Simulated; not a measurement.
## Thermal properties of SnPbO₃ from its phonons

All numbers below come from an electronic-structure code, DFT PBE, scalar-relativistic, plane waves, PAW. Plane waves to 420 eV; Γ-centred k mesh 6×6×6; fixed occupations. No spin polarisation. Phonons by linear response, acoustic sum rule imposed.

Equilibrium structure at this level:
Space group R3c:H (No. 161). a = 5.856 Å, b = 5.856 Å, c = 14.326 Å, α = 90.00°, β = 90.00°, γ = 120.00°
```tsv
atom	site	symmetry	x	y	z
Sn	6a	3.	0.3333	0.6667	0.9565
Pb	6a	3.	0.3333	0.6667	0.6904
O	18b	1	0.0151	0.4511	0.0509
```

It was reached by relaxing an invented guess, and it needn't be the stable form of this composition. Spin–orbit coupling is left out, which matters for heavy elements.

Force constants from linear response on a 2×2×2 q mesh, interpolated to a fine mesh.

Phonon density of states, in bins of 10 cm⁻¹:
| bin centre (cm⁻¹) | share of modes (%) |
| --- | --- |
| 5 | 0.0 |
| 15 | 0.1 |
| 25 | 0.2 |
| 35 | 0.6 |
| 45 | 1.8 |
| 55 | 6.8 |
| 65 | 6.7 |
| 75 | 3.9 |
| 85 | 0.2 |
| 95 | 0.7 |
| 105 | 1.1 |
| 115 | 1.7 |
| 125 | 2.0 |
| 135 | 2.1 |
| 145 | 2.1 |
| 155 | 2.7 |
| 165 | 2.0 |
| 175 | 2.4 |
| 185 | 2.3 |
| 195 | 1.8 |
| 205 | 3.9 |
| 215 | 2.5 |
| 225 | 3.2 |
| 235 | 4.5 |
| 245 | 4.1 |
| 255 | 2.9 |
| 265 | 3.3 |
| 275 | 1.3 |
| 285 | 4.4 |
| 295 | 2.1 |
| 305 | 0.2 |
| 315 | 0.0 |
| 325 | 0.1 |
| 335 | 0.1 |
| 345 | 0.2 |
| 355 | 0.4 |
| 365 | 0.8 |
| 375 | 2.2 |
| 385 | 2.9 |
| 395 | 0.0 |
| 405 | 0.0 |
| 415 | 0.0 |
| 425 | 0.1 |
| 435 | 0.7 |
| 445 | 0.7 |
| 455 | 0.7 |
| 465 | 0.7 |
| 475 | 0.9 |
| 485 | 0.5 |
| 495 | 1.0 |
| 505 | 0.8 |
| 515 | 1.0 |
| 525 | 1.1 |
| 535 | 1.3 |
| 545 | 2.0 |
| 555 | 2.0 |
| 565 | 0.0 |
| 575 | 0.0 |
| 585 | 0.0 |
| 595 | 0.0 |
| 605 | 0.1 |
| 615 | 0.4 |
| 625 | 0.9 |
| 635 | 1.3 |
| 645 | 1.6 |
| 655 | 1.4 |
| 665 | 1.0 |
| 675 | 0.0 |

(1) Give the zero-point energy per atom.

(2) How large are the vibrational entropy and heat capacity at 300 K?

(3) Tabulate them against temperature.

## Answers

(1) 48.3 meV.

(2) S = 3.36 k_B and C_V = 2.56 k_B per atom, 85 % of the Dulong–Petit value.

(3)
```tsv
T (K)	F_vib (meV/atom)	S (k_B/atom)	C_V (k_B/atom)
100	44.3	1.13	1.41
200	29.0	2.39	2.21
300	4.0	3.36	2.56
400	-28.4	4.12	2.73
500	-66.7	4.74	2.82
600	-109.8	5.26	2.87
700	-157.1	5.71	2.90
800	-208.0	6.09	2.92
900	-262.0	6.44	2.94
1000	-318.9	6.75	2.95
```

Cost: the PBE phonon run behind this took 18 min of wall time on 3 threads of Intel Xeon 6975P-C (Granite Rapids), with a peak memory of 3.7 GiB. The command was `dft run input.yaml --threads 3 --pin off --max-ram 7680MiB --backend cpu --events-out ev --progress --plain --runs-dir out`. The host was shared, so the time is rough. The program was a development build.
